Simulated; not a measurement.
MgV2O4, a known structure type with other elements, at an estimated volume

```xyz
14
Lattice="0.0000 4.3170 4.3170 4.3170 0.0000 4.3170 4.3170 4.3170 0.0000" Properties=species:S:1:pos:R:3 pbc="T T T"
V     5.3963    5.3963    5.3963
V     5.3963    3.2378    3.2378
V     3.2378    3.2378    5.3963
V     3.2378    5.3963    3.2378
O     3.2809    3.2809    3.2809
O     7.5116    5.4394    5.4394
O     5.3531    5.3531    3.2809
O     5.4394    7.5116    5.4394
O     3.2809    5.3531    5.3531
O     7.5116    7.5116    7.5116
O     5.3531    3.2809    5.3531
O     5.4394    5.4394    7.5116
Mg    0.0000    0.0000    0.0000
Mg    2.1585    2.1585    2.1585
```

Method: PBE, with U_eff = 3.73 eV on V d (atomic projectors), collinear spin; PAW, plane waves to 420 eV, 5×5×5 Γ-centred mesh, tetrahedron occupations, atoms fixed.

Magnetic state (reached from a saved solution, and it need not be the lowest): V1 up, V2 down, V3 up, V4 down.

Task: Which atom feels the largest force, and which way?

Result: The largest is on O8 (and as large on other atoms): 1.72 eV/Å, components (1.17, -1.03, 0.75). It makes 170° with the line to a nearest neighbour, Mg13 at 1.94 Å, pointing away from it.

Task: Metal or insulator? Give the gap.

Result: The gap is 1.86 eV, indirect or between spins (the least direct gap found is 2.09 eV).

Task: Give the spin moments.

Result: V1 +1.89, V2 -1.91, V3 +1.91, V4 -1.89 μB of spin moment in Bader basins; net size 0.00 μB a cell.

Task: How is the charge shared?

Result: Bader charges in e: Mg +1.73, V +1.88, O -1.37. In the mean V gives up most and O takes most.

Task: Describe some of the short contacts.

Result: O–Mg at 1.94 Å: least valence density 0.38 e/Å³ and ELF 0.08 there, a closed-shell (ionic or weak) contact. V–O at 2.12 Å: least valence density 0.46 e/Å³ and ELF 0.12 there. These are pseudo-fields; inside the PAW spheres they differ from the all-electron ones.

Task: What is the character of the valence top and the conduction bottom?

Result: Within 0.7 eV of the edges, the states project mainly on V d (63 %) and O p (34 %) below the gap and on V d (91 %) above it.

Task: Is the cell too large or too small?

Result: The pressure is -5.7 GPa (compression positive), so with the atoms held at these fractions the cell would first shrink; the forces are large, so a full relaxation may end otherwise. The principal stresses -6.5, -6.3, -4.2 GPa differ, so its shape would change too.

Origin: a known structure type with other elements, at an estimated volume, so it need not be a known compound. Caveats: empty levels are not fully converged; atoms or cell far from equilibrium; forces and stress under tetrahedra may miss the slope of the energy.

The run behind this (14 atoms in its input) took 2.1 min of wall time on 2 threads (processor not recorded). The program was a development build.
